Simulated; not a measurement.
Set up this calculation, as the native input.

- Task: single point
- Functional: PBE
- Potentials or basis: built-in PAW
- Cutoff: 420 eV (not typed: the program's choice for these potentials)
- k mesh: 8 × 8 × 8
- Occupations: fermi-dirac, width 0.05 eV
- Spin: no spin polarisation

TiP:

```
Ti P
1.0
     0.00000    2.77530    2.77530
     2.77530    0.00000    2.77530
     2.77530    2.77530    0.00000
Ti P
1 1
Direct
  0.50765 0.51375 0.49356
  0.24512 0.24574 0.26467
```

The cell was built by a generator and needn't be a form met in nature.

The cell isn't the ideal one: atoms moved at random, drawn with an rms of 0.05 Å.

These files were run (other wordings do the same):

input.yaml

```yaml
crystal:
  lattice:
    - [0.0, 2.7753, 2.7753]
    - [2.7753, 0.0, 2.7753]
    - [2.7753, 2.7753, 0.0]
  atoms:
    - { symbol: Ti, position: [0.507655, 0.513753, 0.493557] }
    - { symbol: P, position: [0.245122, 0.245743, 0.26467] }
hamiltonian:
  xc: pbe
  pseudopotentials: { kind: paw }
kpoints:
  mp_grid: { grid: [8, 8, 8] }
scf:
  occupations: { method: fermi_dirac, width: 0.05 }
output:
  forces: true
  stress: true
  eigenvalues: true
```

Potentials or basis: built-in PAW.

Launch:

```console
$ dft run input.yaml --threads 2 --pin off --max-ram 5632MiB --backend cpu --events-out ev --progress --plain --runs-dir out
```

Results of the run:

* Pressure: 0.3 GPa
* Largest force: 0.803 eV/Å
* Band gap on the k mesh: none (metal or under the smearing width)

It took 6.9 s on 2 threads of AMD EPYC 7R43 64-Core Processor (Zen 3) (shared host), peak memory 0.5 GiB.
